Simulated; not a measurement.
## NiF$_{2}$: relaxation

Input:

```yaml
crystal:
  lattice:
    - [4.65829345, 0.0, 0.0]
    - [0.0, 4.65829345, 0.0]
    - [0.0, 0.0, 3.06213701]
  atoms:
    - { symbol: Ni, position: [0.0, 0.0, 0.0], spin: 1.6 }
    - { symbol: Ni, position: [0.5, 0.5, 0.5], spin: -1.6 }
    - { symbol: F, position: [0.304, 0.304, 0.0] }
    - { symbol: F, position: [0.696, 0.696, 0.0] }
    - { symbol: F, position: [0.804, 0.196, 0.5] }
    - { symbol: F, position: [0.196, 0.804, 0.5] }
  symmetry: { detect: false }
kpoints:
  mp_grid: { grid: [4, 4, 6], shift: [0, 0, 0] }
magnetization:
  spin_polarized: true
scf:
  occupations: { method: fermi_dirac, width: 0.0969 }
hamiltonian:
  pseudopotentials: { kind: paw }
  xc: pbe
basis:
  ecutwfc: 420
output:
  forces: true
  stress: true
  eigenvalues: true
relax:
  max_steps: 40
  cell: {}
```

The command:

```bash
dft run input.yaml --threads 1 --pin off --max-ram 2560MiB --backend cpu --events-out ev --progress --plain --runs-dir out
```

Origin of the cell: a known structure type with other elements, at an estimated volume, so it need not be a known compound.

The program first moved the atoms by about 0.01 Å at random, to leave a saddle point that the symmetry would hold.

Output (shortened):

```
SCF iter   1: F=—  HF=-14921.035565 eV  Δρ=2.44e-1  dr2=1.08e2  dr2_m=3.58e0  M=0.004 μB ∫|m|=1.450 μB  defer=38
SCF iter   2: F=—  HF=-14913.396998 eV  Δρ=6.00e-2  dr2=6.85e0  dr2_m=5.20e-1  M=0.001 μB ∫|m|=2.958 μB  defer=238
SCF iter   3: F=—  HF=-14912.533676 eV  Δρ=4.24e-2  dr2=2.88e0  dr2_m=3.89e-1  M=0.000 μB ∫|m|=3.163 μB  defer=241
SCF iter   4: F=—  HF=-14911.858438 eV  Δρ=2.57e-2  dr2=5.10e-1  dr2_m=1.34e-1  M=0.000 μB ∫|m|=3.561 μB  defer=242
SCF iter   5: F=—  HF=-14912.005653 eV  Δρ=1.32e-2  dr2=1.61e-1  dr2_m=4.88e-2  M=0.000 μB ∫|m|=3.617 μB  defer=242
SCF iter   6: F=—  HF=-14912.023144 eV  Δρ=4.06e-3  dr2=1.27e-2  dr2_m=5.70e-3  M=0.000 μB ∫|m|=3.648 μB  defer=242
SCF iter   7: F=—  HF=-14912.026760 eV  Δρ=2.43e-3  dr2=7.60e-3  dr2_m=1.25e-4  M=0.000 μB ∫|m|=3.642 μB  defer=240
SCF iter   8: F=—  HF=-14912.026944 eV  Δρ=1.45e-3  dr2=2.89e-3  dr2_m=1.48e-4  M=0.000 μB ∫|m|=3.650 μB  defer=240
SCF iter   9: F=—  HF=-14912.026783 eV  Δρ=3.89e-4  dr2=6.01e-4  dr2_m=1.92e-6  M=0.000 μB ∫|m|=3.648 μB  defer=240
SCF iter  10: F=—  HF=-14912.027100 eV  Δρ=3.32e-4  dr2=2.38e-4  dr2_m=8.40e-7  M=0.000 μB ∫|m|=3.648 μB  defer=240
SCF iter  11: F=—  HF=-14912.027195 eV  Δρ=2.80e-4  dr2=8.87e-5  dr2_m=1.49e-6  M=0.000 μB ∫|m|=3.648 μB  defer=240
SCF iter  12: F=—  HF=-14912.027276 eV  Δρ=8.66e-5  dr2=7.92e-6  dr2_m=6.10e-7  M=0.000 μB ∫|m|=3.648 μB  defer=240
SCF iter  13: F=—  HF=-14912.027277 eV  Δρ=1.32e-5  dr2=3.32e-7  dr2_m=6.06e-9  M=0.000 μB ∫|m|=3.648 μB  defer=240
SCF iter  14: F=—  HF=-14912.027277 eV  Δρ=7.96e-6  dr2=1.16e-7  dr2_m=1.15e-9  M=0.000 μB ∫|m|=3.648 μB  defer=240
SCF iter  15: F=-14912.027277 eV  HF=-14912.027277 eV  Δρ=4.65e-6  dr2=3.49e-8  dr2_m=1.65e-10  M=0.000 μB ∫|m|=3.648 μB
relax step   1: F+E_penalty+E_count = -14912.027277 eV  Δ(F+E_penalty+E_count) = +0.000e0 eV  max|allowed force component| = 2.176e-1 eV/Å  Δτ_max = 0.0000 Å  P = +4.675 GPa  Ω = 66.447 Å³  ( […]
relax step   2: F+E_penalty+E_count = -14912.048122 eV  Δ(F+E_penalty+E_count) = -2.084e-2 eV  max|allowed force component| = 1.437e-1 eV/Å  Δτ_max = 0.0049 Å  P = +2.365 GPa  Ω = 67.552 Å³ […]
relax step   3: F+E_penalty+E_count = -14912.052728 eV  Δ(F+E_penalty+E_count) = -4.606e-3 eV  max|allowed force component| = 5.885e-3 eV/Å  Δτ_max = 0.0102 Å  P = -0.079 GPa  Ω = 68.782 Å³ […]
relax step   4: F+E_penalty+E_count = -14912.052967 eV  Δ(F+E_penalty+E_count) = -2.390e-4 eV  max|allowed force component| = 7.586e-4 eV/Å  Δτ_max = 0.0019 Å  P = +0.000 GPa  Ω = 68.735 Å³ […]
relax step   5: F+E_penalty+E_count = -14912.066100 eV  Δ(F+E_penalty+E_count) = -1.313e-2 eV  max|allowed force component| = 6.205e-4 eV/Å  Δτ_max = 0.0000 Å  P = +0.361 GPa  Ω = 68.735 Å³  stress off target by 3.92e-1 GPa […]
relax step   6: F+E_penalty+E_count = -14912.065378 eV  Δ(F+E_penalty+E_count) = +7.218e-4 eV  max|allowed force component| = 8.114e-4 eV/Å  Δτ_max = 0.0007 Å  P = +0.028 GPa  Ω = 68.941 Å³ […]
relax step   7: F+E_penalty+E_count = -14912.066479 eV  Δ(F+E_penalty+E_count) = -1.100e-3 eV  max|allowed force component| = 8.283e-4 eV/Å  Δτ_max = 0.0000 Å  P = +0.039 GPa  Ω = 68.941 Å³  stress off target by 4.92e-2 GPa […]
WARN: the relaxation ended near the 8 symmetry operations of its rattled start. A stable structure does so, and so can a saddle point along a move or strain that wasn't checked. `relax.random […]
SCF 7 converged in 8 iterations: F = -14912.066479 eV  dr2 = 1.60e-11
basis re-selected at this cell: Δ(F+E_penalty+E_count) = -1.100e-3 eV, ΔP = +0.011 GPa vs the last step (what re-selecting the basis moved, of the pressure what is left beyond the Pulay corre […]
SCF converged after 8 iterations
Magnetization: 0.0000 μB (32.0000 up, 32.0000 down)
Absolute magnetization: 3.6646 μB (∫|ρ↑−ρ↓|, with the PAW one-centre terms)
Spin contamination: 1.8783 ħ² per cell (⟨S²⟩ above its minimum at these occupations)
Per-site moments (μB) at R_I (Å): [(1.607566, 0.834867), (-1.607578, 0.834886), (-0.044638, 0.834872), (-0.044637, 0.834867), (0.044642, 0.834899), (0.044638, 0.834886)]
Free energy (F): -14912.066479 eV
Harris-Foulkes:  -14912.066479 eV  (|F-HF|=1.46e-11)
Internal energy: -14912.065804 eV  (E = F + TS)
E sigma→0 (E₀):  -14912.066142 eV
Entropy (-TS):   -0.000674 eV (-0.112 meV/atom)
Fermi energy:    7.196703 eV
--- Per-component energies (eV) ---
  E_band       = -1070.010607
  E_kinetic    = 1371.703131
  E_local      = -11428.484655  (includes V_loc(G=0)·N_el)
  E_nonlocal   = 1584.402903
  E_hartree    = 4672.978689
  E_xc         = -480.059253
  E_vxc        = -616.022551  (∫ρ·V_xc dr)
  E_paw        = -4070.386193  (= ΣΔE_a)
  E_vpaw       = -1327.577148  (= ΣTr[D̂ρ^β])
  E_aug_tail   = 0.009896  (compensation charges beyond the density's cutoff)
  E_ewald      = -6562.230324
  E_smearing   = -0.000674  (= −TS)
  Σ components = -14912.066479   (vs F -14912.066479, Δ=0.00e0)
--- Forces (eV/Å), atoms counted from 1 ---
  atom   1  Ni     0.000016     0.000129    -0.000044
  atom   2  Ni     0.000030    -0.000202    -0.000304
  atom   3  F      0.000810     0.000828     0.000167
  atom   4  F     -0.000762    -0.000814     0.000110
  atom   5  F      0.000623    -0.000576    -0.000031
  atom   6  F     -0.000718     0.000634     0.000103
  max |Σ_I F_I| component: 5.33e-7 eV/Å
--- Stress (GPa, compression-positive) ---
        0.038948       0.001866      -0.000100
        0.001866       0.048820       0.000256
       -0.000100       0.000256       0.029163
  P = ⅓ Tr σ = 0.0390 GPa (0.390 kbar)
--- Relaxed structure (5 steps of the walk, 5 accepted, 2 SCFs on fresh bases) ---
  F+E_penalty+E_count = -14912.066479 eV   max|allowed force component| = 8.283e-4 eV/Å   (the final SCF, on the basis selected at the relaxed cell)
  cell:  # Å, volume = 68.9414 Å³
    - [4.719989, -4.975e-5, 1.145e-5]
    - [-4.975e-5, 4.718647, -2.866e-5]
    - [7.527e-6, -1.884e-5, 3.095436]
  atoms:
    - { symbol: Ni, position: [0.000175, 0.000986, 0.001021] }
    - { symbol: Ni, position: [0.500174, 0.500991, 0.501029] }
    - { symbol: F, position: [0.303471, 0.304198, 0.001016] }
    - { symbol: F, position: [0.696877, 0.697780, 0.001022] }
    - { symbol: F, position: [0.803472, 0.197774, 0.501026] }
    - { symbol: F, position: [0.196879, 0.804201, 0.501013] }
```

Caveats: one start, so the magnetic state may not be the lowest; the displaced walk ended near the symmetry of the start; the program displaced the start to leave a saddle point.

It ran for 3.8 min on 1 thread of AMD EPYC 7R13 Processor (Zen 3), with other jobs on the host, peak memory 0.54 GiB, from the program's own first density.
